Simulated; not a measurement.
## Formation energy of ZrB2 in the AlB2-type structure

The computed numbers are results of PBE with spin–orbit coupling (two-component spinors) in a plane-wave PAW code at 420 eV, Γ-centred 12×12×10 mesh, 0.05 eV Gaussian smearing; PAW files: the program's generated set soft_2.

The start was a prototype's sites filled with these elements; the Crystallography Open Database holds the compound in this structure.

It takes space group P6/mmm (No. 191, hexagonal). The conventional cell has a = 3.171 Å, b = 3.171 Å, c = 3.542 Å, α = 90.00°, β = 90.00°, γ = 120.00°. Zr (site symmetry 6/mmm) is surrounded by 12 B at 2.55 Å. Around B (site symmetry -6m2) lie 3 B at 1.83 Å. (Shells end 15 % past the nearest neighbour.)

The elements were computed in their standard states with the same datasets, cutoff and functional. Absolute energies hang on the potentials; compare differences alone.

Energy of the relaxed cell (3 atoms, smearing extrapolated to zero): -4499.577 eV. Elements, in eV/atom: Zr -4184.688, B -155.915.

What is the formation energy?

[-4499.577 − (1 × -4184.688 + 2 × -155.915)] / 3 = -1.02 eV/atom, or -98 kJ per mole of atoms.

The value is for 0 K, without zero-point energy. A negative value shows stability against the elements alone, not against other compounds or structures.

The run behind this (3 atoms in its input, 2 SCF iterations) took 29 s on 4 threads of Arm Neoverse V1, with a peak memory of 0.73 GiB. Launch command: `dft run input.yaml --threads 4 --pin off --max-ram 7168MiB --backend cpu --events-out ev --progress --plain --runs-dir out`. The host was shared, so the time is rough. The program was a development build.
